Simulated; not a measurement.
Theory: DFT PBE, scalar-relativistic, plane waves, PAW. All cells share a 420 eV cutoff and Γ-centred k meshes spaced at most about 0.3 Å⁻¹ (about 0.25 or finer for metals, 2π included). No spin polarisation in the final relaxations.

Temperature and zero-point effects are left out.

Two forms of Sn₂H were relaxed alike.

1.

```yaml
crystal:
  lattice:
    - [4.48925, 0.00000, 0.00000]
    - [2.02813, 4.20062, 0.00000]
    - [1.64376, 0.41361, 7.47385]
  atoms:
    - { symbol: Sn, position: [0.92948, 0.20283, 0.61278] }
    - { symbol: Sn, position: [0.60394, 0.45710, 0.14568] }
    - { symbol: Sn, position: [0.27097, 0.27725, 0.89481] }
    - { symbol: Sn, position: [0.84496, 0.77750, 0.37381] }
    - { symbol: H, position: [0.46551, 0.84627, 0.96595] }
    - { symbol: H, position: [0.38515, 0.93905, 0.50696] }
```

2.

```yaml
crystal:
  lattice:
    - [4.41359, 0.00000, 0.00000]
    - [0.00000, 4.41359, 0.00000]
    - [0.00000, 0.00000, 3.12301]
  atoms:
    - { symbol: Sn, position: [0.00000, 0.50000, 0.50000] }
    - { symbol: Sn, position: [0.50000, 0.00000, 0.50000] }
    - { symbol: H, position: [0.00000, 0.00000, 0.00000] }
```

Question: Which form is favoured at zero pressure, and by what margin per atom?

Answer: Cell 1 is lower, by 238 meV/atom. Cell 1 has space group P1 (No. 1), 23.5 Å³/atom and no gap on its mesh; cell 2 has space group P4/mmm (No. 123), 20.3 Å³/atom and no gap. Counting H atoms around Sn (those within 1.25 times the shortest such distance or 1.15 times the sum of covalent radii; the shortest distance is added where it is long for a bond), cell 1 has Sn 1 and cell 2 has Sn 4 from 2.7 Å. The lower one is the more open, so pressure narrows the difference. Even the lower one lies +0.24 eV/atom against the reference forms of the elements (uncorrected), so neither is stable at this level. In cell 1, Sn on its first site has 1 H at 1.93 Å and 4 Sn at 2.95–3.18 Å; Sn on its second site is surrounded by 1 H at 2.06 Å and 3 Sn at 3.03–3.07 Å; around H on its first site lie 1 Sn at 1.86 Å and 1 Sn at 2.06 Å; 3 more sites not described. In cell 2, around Sn lie 4 H at 2.70 Å and 6 Sn at 3.12 Å; H is surrounded by 8 Sn at 2.70 Å and 2 H at 3.12 Å. Both come from invented guesses.

With hydrogen, zero-point motion can shift such differences by 10 meV/atom or more. A magnetic state wasn't ruled out in cells without spin, among them P4/mmm. Cells relaxed within their symmetry can be saddle points.

Of two of the runs behind this (PBE cell relaxation; inputs of 3 to 6 atoms), the shorter took 73 s of wall time and the longer 23 min, on one thread of Intel Xeon at 2.7 GHz. Launch command: `dft run input.yaml --threads 1 --pin off --max-ram 2560MiB --backend cpu --events-out ev --progress --plain --runs-dir out`. The hosts were shared, and the program was a development build.
